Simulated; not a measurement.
## CdO: one input, then a changed one

The structure comes from a relaxation in the same program, started in the zincblende type. Whether it is a known phase or the ground state wasn't checked. The listed cell was then made from it by scaling, straining or moving an atom.

First run: DFT, PBE, all-electron LAPW, scalar-relativistic.

Command: `dft run input.yaml --threads 1 --pin off --max-ram 2048MiB --backend cpu --events-out ev --progress --plain --runs-dir out` The run took 2.8 min on 1 thread of Arm Neoverse V1, with other jobs on the host, peak memory 0.99 GiB.

```yaml
crystal:
  lattice:
    - [0.0, 2.5670812957, 2.5670812957]
    - [2.5670812957, 0.0, 2.5670812957]
    - [2.5670812957, 2.5670812957, 0.0]
  atoms:
    - { symbol: Cd, position: [0.0, 0.0, 0.0] }
    - { symbol: O, position: [0.2558432119, 0.2558432119, 0.2441567881] }
kpoints:
  mp_grid: { grid: [13, 13, 13] }
scf:
  occupations: { method: fermi_dirac, width: 0.05 }
hamiltonian:
  xc: pbe
  pseudopotentials: { kind: all_electron, lapw: { basis_error: 0.0005 } }
output:
  forces: true
  stress: true
  eigenvalues: true
```

Result: converged; pressure 0.11 GPa; largest force 0.150 eV/Å; a gap of under 0.03 eV on the k mesh; 8 SCF iterations.

The input is then changed:

```diff
@@ -8,10 +8,12 @@
     - { symbol: O, position: [0.2558432119, 0.2558432119, 0.2441567881] }
 kpoints:
-  mp_grid: { grid: [13, 13, 13] }
+  mp_grid: { grid: [9, 9, 9] }
 scf:
   occupations: { method: fermi_dirac, width: 0.05 }
+  mixing: { preconditioner: none }
 hamiltonian:
   xc: pbe
   pseudopotentials: { kind: all_electron, lapw: { basis_error: 0.0005 } }
+  dispersion: d3bj
 output:
   forces: true
```

Question: What does the second run give?

Answer: It converged; pressure -2.05 GPa; largest force 0.149 eV/Å; a gap of under 0.03 eV on the k mesh; 8 SCF iterations.
